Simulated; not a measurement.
# VS2: the cost of one run

Program: an electronic-structure code. Level of theory: DFT PBE+D3(BJ), scalar-relativistic, plane waves, PAW. These are calculated values, not measurements.

1 further run of the same task is left out (it didn't finish).

**1. Starting point**

Symmetry: P-3m1, No. 164, trigonal system. The conventional cell has a = 3.270 Å, b = 3.270 Å, c = 5.933 Å, α = 90.00°, β = 90.00°, γ = 120.00°. V (site symmetry -3m) is surrounded by 6 S at 2.36 Å. Around S (site symmetry 3m) lie 3 V at 2.36 Å.

As a file:

```
CELL_PARAMETERS angstrom
3.26967 0.00000 0.00000
-1.63483 2.83161 0.00000
0.00000 0.00000 5.93307
ATOMIC_POSITIONS crystal
V 0.00000 0.00000 0.00000
S 0.66667 0.33333 0.76062
S 0.33333 0.66667 0.23938
```

Source of the structure: the Materials Project (structure only).

(A quick probe on a coarse mesh, which set the mesh and smearing, is not shown.)

**3. The relaxation**

File input.yaml:

```yaml
crystal:
  lattice:
    - [3.2696652275, 0.0, 0.0]
    - [-1.6348326138, 2.8316131489, 0.0]
    - [0.0, 0.0, 5.93307177]
  atoms:
    - { symbol: V, position: [0.0, 0.0, 0.0], spin: -0.64 }
    - { symbol: S, position: [0.66666667, 0.33333333, 0.76062333] }
    - { symbol: S, position: [0.33333333, 0.66666667, 0.23937667] }
basis:
  ecutwfc: 420
kpoints:
  mp_grid: { grid: [15, 15, 8] }
hamiltonian:
  xc: pbe
  dispersion: d3bj
scf:
  occupations: { method: gaussian, width: 0.1 }
output:
  forces: true
  stress: true
  eigenvalues: true
  populations: true
  write_density: true
  write_potential: true
  elf: true
  volumetric_format: npy
magnetization:
  spin_polarized: true
relax:
  adjacent_minimum: "off"
  f_tol: 0.005
  max_steps: 80
  cell: { stress_tol: 0.05 }
```

Launch:

```
dft run input.yaml --threads 2 --pin off --max-ram 6144MiB --backend cpu --events-out ev --progress --plain --runs-dir out
```

**Question.** How long does this run take on 2 threads of an Arm CPU, shared host, and how much memory does it need?

About 86 s, with a peak of 0.65 GiB.
